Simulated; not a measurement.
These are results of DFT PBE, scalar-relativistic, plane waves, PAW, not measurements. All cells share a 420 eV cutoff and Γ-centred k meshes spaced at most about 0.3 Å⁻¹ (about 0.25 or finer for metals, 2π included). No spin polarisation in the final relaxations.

These are static total energies at zero pressure.

Two relaxed structures of CrSi₄Mo:

A.

```
CELL_PARAMETERS angstrom
3.15578 0.00000 0.00000
0.00000 3.15578 0.00000
0.00000 0.00000 7.70493
ATOMIC_POSITIONS crystal
Cr 0.50000 0.50000 0.50000
Si 0.00000 0.00000 0.65779
Si 0.50000 0.50000 0.17210
Si 0.00000 0.00000 0.34221
Si 0.50000 0.50000 0.82790
Mo 0.00000 0.00000 0.00000
```

B.

```
CELL_PARAMETERS angstrom
2.23513 -3.86035 0.00000
2.23513 3.86035 0.00000
0.00000 0.00000 4.46244
ATOMIC_POSITIONS crystal
Cr 0.00000 0.00000 0.00000
Si 0.33349 0.66651 0.00000
Si 0.83769 0.16231 0.50000
Si 0.66651 0.33349 0.00000
Si 0.16231 0.83769 0.50000
Mo 0.50000 0.50000 0.50000
```

Problem. Which placement of the atoms is lower in energy, and by how much?

Solution. A is lower, by 13 meV/atom. The two share one framework of sites and differ in which element sits where. A has space group P4/mmm (No. 123), 12.8 Å³/atom and no gap on its mesh; B has space group Cmmm (No. 65), 12.8 Å³/atom and no gap. Counting Si atoms around Cr and Mo (those within 1.25 times the shortest such distance or 1.15 times the sum of covalent radii), A and B both have Cr 10, Mo 10. A holds Si–Si pairs (shortest 2.43 Å); B holds Si–Si bonds in all directions (shortest 2.51 Å). In A, around Cr lie 10 Si at 2.53–2.54 Å and 4 Cr at 3.16 Å; Si on its first site is surrounded by 1 Si at 2.43 Å, 4 Cr at 2.54 Å, 4 Si at 2.59 Å, 1 Mo at 2.64 Å and 4 Si at 3.16 Å; Mo is surrounded by 10 Si at 2.60–2.64 Å and 4 Mo at 3.16 Å; 1 more site not described. In B, Cr has 10 Si at 2.56–2.58 Å and 4 Mo at 3.16 Å; around Si on its first site lie 5 Si at 2.57–2.59 Å, 3 Cr at 2.57–2.58 Å, 2 Mo at 2.58 Å and 4 Si at 3.16 Å; around Mo lie 10 Si at 2.56–2.61 Å and 4 Cr at 3.16 Å; 1 more site not described. Both come from invented guesses.

The k mesh leaves some 4 meV/atom of noise in the energy of each metallic cell. Trial moments died out on the coarse mesh in P4/mmm and Cmmm; another magnetic start might hold. Cells relaxed within their symmetry can be saddle points.

Wall time of the runs with 6 atoms in the input, where recorded: PBE single point (2 runs), 17 to 18 s each; PBE cell relaxation (2 runs), 60 to 76 s each. They ran on one thread of Intel Xeon at 2.7 GHz. Launch command: `dft run input.yaml --threads 1 --pin off --max-ram 2560MiB --backend cpu --events-out ev --progress --plain --runs-dir out`. Each time covers all that its run computed. The hosts were shared, so the times are rough. The program was a development build.
